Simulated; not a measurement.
Structure: AlGa3Sb4 as one 8-atom ordering (Amm2) on the zincblende lattice, at its r2SCAN minimum. Space group Amm2 (No. 38), orthorhombic; conventional cell a = 4.349 Å, b = 8.692 Å, c = 12.274 Å, 29.00 Å³ an atom. Al has 4 Sb at 2.66–2.67 Å; Ga has 4 Sb at 2.65–2.66 Å; Ga has 4 Sb at 2.66 Å; Sb has 2 Ga at 2.65 Å and 2 Al at 2.66 Å; Sb has 3 Ga at 2.66 Å and 1 Al at 2.67 Å; Sb has 4 Ga at 2.66 Å.

The questions ask for values computed with a PAW code on this geometry. The calculation is non-magnetic, and the structure need not be a phase that has been made.

Given (6×4×4 mesh): With r2SCAN the gap is 0.56 eV and direct, at Γ.

Question: What does PBE+SOC give for the gap (6×4×4 mesh)?

Answer: PBE+SOC gives an indirect gap of 0.010 eV, from k = (-0.004, 0, 0) to Γ; the least direct gap is 0.013 eV at k = (-0.004, 0, 0). (This is within a few times the smearing of 0.02 eV, so the filling near the edges can be smeared.) Least and direct gap differ so little that the kind isn't settled. Spin-orbit coupling itself accounts for -0.158 eV. The gap differs by -0.55 eV from r2SCAN's.

Question: Estimate the gap with HSE06 on 4×2×2.

Answer: The HSE06 gap is direct at Γ: 0.92 eV. The gap differs by +0.36 eV from r2SCAN's.

Question: Order these levels by the gap that they give, smallest first.
A. r2SCAN
B. PBE0
C. HSE06
D. PBE

Answer: D (0.17 eV), A (0.56 eV), C (0.92 eV), B (1.54 eV).

Question: Roughly how does the cost of the HSE06 run (4×2×2) compare with r2SCAN's (6×4×4)?

Answer: About 8 times as much (5 core-minutes against 40 core-seconds, on 4 threads of AMD EPYC 9B45 (Zen 5), with other jobs on the host).

Only the levels marked +SOC include spin-orbit coupling.

Gaps or overlaps of about a tenth of an eV are at the limit of these meshes: between the points read a gap can be smaller or closed.

Coordinates of k points refer to the reciprocal vectors of the primitive cell of the runs.

The meshes of the hybrids are coarse, so their gaps aren't converged to the digits shown.

Small gaps with spin-orbit coupling can be splittings of inverted bands, not the fundamental gap; semilocal functionals often invert bands that the real crystal keeps in order.

Gaps under 0.1 eV (PBE+SOC) can't be told from a closed one: the bands may be in normal order or already inverted, which a gap's size doesn't show.
